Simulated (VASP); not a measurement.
Runs of VASP 6.6.1 on MoP. It takes space group Fm-3m (No. 225, cubic). The conventional cell has a = 4.952 Å, b = 4.952 Å, c = 4.952 Å, α = 90.00°, β = 90.00°, γ = 90.00°. Around Mo (site symmetry m-3m) lie 6 P at 2.48 Å. P (site symmetry m-3m) has 6 Mo at 2.48 Å as nearest neighbours. Measurements of this composition are mostly on another form, of space group No. 187.

```csv
task,cell,gap on the mesh (eV),pressure (GPa)
single point,as given,none,(a)
single point,volume scaled by 0.96,none,8.5
electric field gradients,"volume scaled by 0.98, PAW files",none,4.0
single point,volume scaled by 0.98,none,4.1
```

Alike in all rows: level PBE; potentials or basis VASP PAW PBE potentials, release 64 (Mo_sv, P); no spin polarisation; k mesh 12 × 12 × 12; cutoff (eV) 520; smearing fermi-dirac 0.05 eV.

Fill in the values left out.

(a) 0.1.

A k mesh can miss the band edges, and the runs leave out spin-orbit coupling on Mo.

A gap of «none» marks a metal or a gap under the smearing width.

Time and hardware: 4 timed runs behind this (inputs of 2 atoms) needed 36 to 50 s of wall time each, on one MPI rank of AMD EPYC 7R13 (Zen 3). Launch command: `mpirun -np 1 vasp_std > vasp.out`. The hosts were shared, so the times are rough.
